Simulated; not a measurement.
Computed with DFT PBE, scalar-relativistic, plane waves, PAW. All cells share a 420 eV cutoff and Γ-centred k meshes spaced at most about 0.3 Å⁻¹ (about 0.25 or finer for metals, 2π included). No spin polarisation.

Temperature and zero-point effects are left out.

Two forms of TaSi₅ were relaxed alike.

A.

```
CELL_PARAMETERS angstrom
2.40097 -3.88366 0.00000
2.40097 3.88366 0.00000
-0.60492 0.00000 4.86046
ATOMIC_POSITIONS crystal
Ta 0.90710 0.90710 0.04349
Si 0.72707 0.34118 0.73064
Si 0.63187 0.29616 0.22194
Si 0.29616 0.63187 0.22194
Si 0.34118 0.72707 0.73064
Si 0.11094 0.11094 0.55972
```

B.

```
CELL_PARAMETERS angstrom
2.91371 0.00000 0.00000
-1.45685 2.52335 0.00000
0.00000 0.00000 12.53177
ATOMIC_POSITIONS crystal
Ta 0.00000 0.00000 0.00000
Si 0.66667 0.33333 0.83049
Si 0.00000 0.00000 0.66862
Si 0.66667 0.33333 0.50000
Si 0.00000 0.00000 0.33138
Si 0.66667 0.33333 0.16951
```

**Question.** Which would you expect to be lower, and how large is the difference?

**Answer.** A is lower, by 239 meV/atom. A has space group Cm (No. 8), 15.1 Å³/atom and no gap on its mesh; B has Ta and Si ordered on hcp sites, space group P-6m2 (No. 187), 15.4 Å³/atom and no gap. Counting Si atoms around Ta (those within 1.25 times the shortest such distance or 1.15 times the sum of covalent radii, 1.27 where that leaves under three), A has Ta 12 and B has Ta 6. A holds Si–Si bonds in all directions (shortest 2.48 Å); in B the shortest Si–Si distance is 2.64 Å, near bonding range too. Even the lower one lies +0.10 eV/atom against the reference forms of the elements (uncorrected), so neither is stable at this level. Origin: A, invented, then shaken at random and relaxed again; B, invented.

These runs have no spin–orbit coupling, which can matter for Ta. Cells relaxed within their symmetry can be saddle points.
